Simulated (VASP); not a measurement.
Wanted: the native input for a VASP 6.6.1 run.

- Task: single point
- Functional: HSE06
- Potentials or basis: VASP PAW PBE potentials, release 64 (Mg, Te)
- Cutoff: 520 eV
- k mesh: 6 × 6 × 2
- Occupations: gaussian, width 0.01 eV
- Spin: no spin polarisation
- Dipole correction: no
- Exchange at q = 0: truncated
- Grid for exact exchange (PRECFOCK): Normal
- Screening parameter: 0.2079 1/A
- Further INCAR settings: ALGO = Normal; EDIFF = 1e-07; NBANDS = 16

The system is MgTe.

```
Mg Te
1.0
     4.86760    0.00000    0.00000
    -2.43380    4.21546    0.00000
     0.00000    0.00000    6.20265
Mg Te
2 2
Cartesian
  0.0000 2.8103 1.5507
  2.4338 1.4052 4.6520
  2.4338 1.4052 1.5507
  0.0000 2.8103 4.6520
```

The cell was built by a generator and needn't be a form met in nature.

These files were run (other wordings do the same):

POSCAR

```
MgTe
1.0
    4.8675980312      0.0000000000      0.0000000000
   -2.4337990156      4.2154635504      0.0000000000
    0.0000000000      0.0000000000      6.2026543550
Mg Te
2 2
Direct
    0.3333333333      0.6666666667      0.2500000000
    0.6666666667      0.3333333333      0.7500000000
    0.6666666667      0.3333333333      0.2500000000
    0.3333333333      0.6666666667      0.7500000000
```

INCAR.step1

```
SYSTEM = MgTe
ALGO = Normal ; EDIFF = 1E-5
ENCUT = 520 ; GGA = PE
ISIF = 2 ; ISMEAR = 0
LASPH = .True. ; LCHARG = .False.
LREAL = .False. ; LWAVE = .True.
NBANDS = 16 ; NELM = 100
PREC = Accurate ; SIGMA = 0.01
```

INCAR.step2

```
SYSTEM = MgTe
ALGO = Normal ; EDIFF = 1E-7
ENCUT = 520 ; GGA = PE
HFSCREEN = 0.2079 ; ISIF = 2
ISMEAR = 0 ; ISTART = 1
LASPH = .True. ; LCHARG = .False.
LHFCALC = .True. ; LREAL = .False.
LWAVE = .False. ; NBANDS = 16
NELM = 100 ; PREC = Accurate
PRECFOCK = Normal ; SIGMA = 0.01
```

KPOINTS

```
k-points
0
Gamma
  6 6 2
  0 0 0
```

Potentials or basis: VASP PAW PBE potentials, release 64 (Mg, Te).

Command:

```sh
$ cat potpaw_PBE.64/Mg/POTCAR potpaw_PBE.64/Te/POTCAR > POTCAR
$ cp INCAR.step1 INCAR
$ mpirun -np 1 vasp_std > vasp.out
$ cp INCAR.step2 INCAR
$ mpirun -np 1 vasp_std > vasp.out
```

Results of the run:

| Item | Value |
| --- | --- |
| Pressure | -0.3 GPa |
| Band gap on the k mesh | 1.29 eV, direct |

Caveat: the k mesh is coarse (spacing up to 0.51 Å⁻¹), so the values aren't converged, least of all with exact exchange; the PAW data sets were made with another functional, which shifts forces and pressure a little; spin-orbit coupling is left out, which moves the levels of the heavy elements.

It took 29 min on 1 thread of AMD EPYC 9R14 (Zen 4), with other jobs on the host, peak memory 0.35 GiB.
